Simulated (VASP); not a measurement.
# C₅H₁₀: relaxation of the atoms

C₅H₁₀, molecule in box, 15 atoms in the cell. PBE; PAW potentials C, H (PBE set).

## Input

INCAR:
```
SYSTEM = H2C
  GGA = PE
  PREC = Accurate
  ENCUT = 500
  EDIFF = 1E-6
  ISMEAR = 0
  SIGMA = 0.02
  LREAL = .FALSE.
  LASPH = .TRUE.
  ALGO = Normal
  NELM = 100
  IBRION = 2
  NSW = 80
  EDIFFG = -0.01
  ISIF = 2
  NCORE = 2
  LWAVE = .FALSE.
  LCHARG = .FALSE.
```

KPOINTS:
```
k-points
0
Gamma
  1 1 1
```

POSCAR:
```
H2C
1.0
   12.0000000000      0.0000000000      0.0000000000
    0.0000000000     13.0000000000      0.0000000000
    0.0000000000      0.0000000000     11.0000000000
C H
5 10
Direct
    0.4135450000      0.4406600000      0.5225890000
    0.5247500000      0.4058780000      0.4866610000
    0.5986520000      0.4996420000      0.4984270000
    0.5312400000      0.5937740000      0.5123060000
    0.4096770000      0.5543870000      0.4762530000
    0.3988230000      0.4424370000      0.6203290000
    0.3455050000      0.3985760000      0.4800870000
    0.5553770000      0.3428900000      0.5427450000
    0.5254420000      0.3812090000      0.3958090000
    0.6556420000      0.4923890000      0.5815980000
    0.6546140000      0.5067820000      0.4218290000
    0.5267210000      0.6197650000      0.6089270000
    0.5480960000      0.6595200000      0.4545910000
    0.3966960000      0.5587370000      0.3805110000
    0.3431740000      0.5994720000      0.5200040000
```

Commands:
```
cat potpaw_PBE.64/C/POTCAR potpaw_PBE.64/H/POTCAR > POTCAR
mpirun -np 4 vasp_gam > vasp.out
```

## Result

- Ionic steps: 44
- SCF steps in all: 271

Ionic steps:

| Step | Energy (eV) | Largest force (eV/A) | SCF steps |
|---|---|---|---|
| 1 | -81.90369 | 3.3356 | 24 |
| 2 | -80.92284 | 9.0029 | 18 |
| 3 | -82.25664 | 0.8561 | 18 |
| 4 | -82.28280 | 1.1405 | 14 |
| 5 | -82.30680 | 0.4928 | 15 |
| 6 | -82.31745 | 0.5282 | 15 |
| 7 | -82.32262 | 0.3389 | 13 |
| 8 | -82.33445 | 0.1745 | 14 |
| 9 | -82.33480 | 0.2310 | 5 |
| 10 | -82.33843 | 0.1810 | 14 |
| 35 | -82.34210 | 0.0299 | 4 |
| 36 | -82.34214 | 0.0213 | 3 |
| 37 | -82.34220 | 0.0294 | 4 |
| 38 | -82.34224 | 0.0226 | 3 |
| 39 | -82.34229 | 0.0308 | 4 |
| 40 | -82.34233 | 0.0155 | 3 |
| 41 | -82.34234 | 0.0162 | 3 |
| 42 | -82.34236 | 0.0101 | 3 |
| 43 | -82.34237 | 0.0134 | 3 |
| 44 | -82.34238 | 0.0077 | 3 |

VASP 6.6.1 took 349 s on 4 cores (Intel Xeon 6975P-C (Granite Rapids)), a shared host.
